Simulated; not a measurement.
Theory: DFT PBE, scalar-relativistic, plane waves, PAW. All cells share a 420 eV cutoff and Γ-centred k meshes spaced at most about 0.3 Å⁻¹ (about 0.25 or finer for metals, 2π included). No spin polarisation.

All energies are static (0 K, no zero-point motion).

Two forms of Si3N2 were relaxed alike.

A.

Space group P-3m1 (No. 164). a = 2.860 Å, b = 2.860 Å, c = 9.440 Å, α = 90.00°, β = 90.00°, γ = 120.00°
```
atom  site  symmetry       x       y       z
  Si    1a      -3m.  0.0000  0.0000  0.0000
  Si    2d       3m.  0.3333  0.6667  0.7661
   N    2d       3m.  0.3333  0.6667  0.2976
```

B.

Space group Cmc2_1 (No. 36). a = 11.352 Å, b = 5.300 Å, c = 4.670 Å, α = 90.00°, β = 90.00°, γ = 90.00°
```json
{"atom": "Si", "site": "8b", "symmetry": "1", "x": "0.8188", "y": "0.1721", "z": "0.2790"}
{"atom": "Si", "site": "4a", "symmetry": "m..", "x": "0.0000", "y": "0.6134", "z": "0.7080"}
{"atom": "N", "site": "8b", "symmetry": "1", "x": "0.7064", "y": "0.3691", "z": "0.1435"}
```

Question: Which is lower in energy, and by how much?

Answer: B is lower, by 291 meV/atom. A has space group P-3m1 (No. 164), 13.4 Å³/atom and no gap on its mesh; B has space group Cmc2_1 (No. 36), 14.0 Å³/atom and a gap of 1.17 eV. Counting N atoms around Si (those within 1.25 times the shortest such distance or 1.15 times the sum of covalent radii, 1.27 where that leaves under three; the shortest distance is added where it exceeds 1.18 times the sum of covalent radii; a slash parts the counts of unlike sites), A has Si 3/6 from 3.3 Å and B has Si 3/12 from 3.3 Å. B holds Si–Si units of three or more atoms (shortest 2.37 Å); in A the shortest Si–Si distance is 2.76 Å, near bonding range too. Both come from invented guesses.

No dispersion correction is applied, so the spacing and binding between layers, chains or molecules are poorly described (P-3m1), and this can change margins and order among such cells. Kohn–Sham gaps at this level usually fall short of measured ones. Cells relaxed within their symmetry can be saddle points.
